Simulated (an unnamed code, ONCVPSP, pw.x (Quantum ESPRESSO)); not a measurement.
**From atom to crystal: ONCV potential for Al**

* Element: aluminium (Al)
* Generator: ONCVPSP 4.0.1
* Type: optimised norm-conserving Vanderbilt (ONCV)
* Functional: PBE
* Relativity: scalar-relativistic
* Frozen core: [Ne]
* Valence charge: 3
* Reference configuration: 3s2 3p1
* Partial waves: 3s: rc 2.30 bohr, ncon 3, nbas 6, qcut 2.4 1/bohr, 2 projectors, debl 0.6 Ha; 3p: rc 2.50 bohr, ncon 4, nbas 7, qcut 3.2 1/bohr, 2 projectors, debl 3.2 Ha; d scattering state at 0.28 Ha: rc 2.60 bohr, ncon 4, nbas 8, qcut 4.3 1/bohr, 2 projectors, debl 0.5 Ha
* Local potential: polynomial inside 1.60 bohr (lpopt 5, dvloc0 -1 Ha)
* Core correction: none

Crystal test: fcc Al in pw.x 7.5, no spin, 14³ k-points, Fermi–Dirac smearing 0.01 Ry, cutoffs 45/180 Ry. The reference is all-electron LAPW (unnamed code) with the same functional, mesh and smearing; V0 and B0 come from Birch–Murnaghan fits to the pressures at five volumes. Errors are pseudo minus all-electron; Δ is the rms difference of the E(V) curves that follow from these fits, minima aligned, over ±6 % about the mean V0. Mesh and smearing are coarse, so the numbers serve the comparison and aren't converged zero-temperature values; the lattice is a test structure that the element need not adopt.

```json
{"V (Å³/atom)": "15.701", "P all-electron (GPa)": "4.22", "P pseudo (GPa)": "4.79"}
{"V (Å³/atom)": "16.114", "P all-electron (GPa)": "1.87", "P pseudo (GPa)": "2.45"}
{"V (Å³/atom)": "16.527", "P all-electron (GPa)": "-0.17", "P pseudo (GPa)": "0.41"}
{"V (Å³/atom)": "16.940", "P all-electron (GPa)": "-1.94", "P pseudo (GPa)": "-1.36"}
{"V (Å³/atom)": "17.353", "P all-electron (GPa)": "-3.46", "P pseudo (GPa)": "-2.90"}
```

All-electron: a0 = 4.040 Å (V0 = 16.49 Å³/atom), B0 = 76.6 GPa.

Pseudopotential: mean pressure error (GPa): +0.57; a0 (Å): 4.051; a0 error (%): +0.26; B0 error (%): -3.4; Δ (meV/atom): 2.1.

At the middle volume, how do free energy and pressure move when the wave cutoff is lowered (ecutrho kept at four times it)?

```
cutoff (Ry)  shift of F (meV/atom)  shift of P (GPa)
         20                  +23.3             +0.01
         27                  +17.2             -0.32
         36                   +1.7             -0.15
```

The run at the middle volume (104 k-points, 6 iterations) took about 11 s on one core of a shared host (Intel(R) Xeon(R) Processor @ 2.60GHz, 24 threads, 31 GiB, load 4).
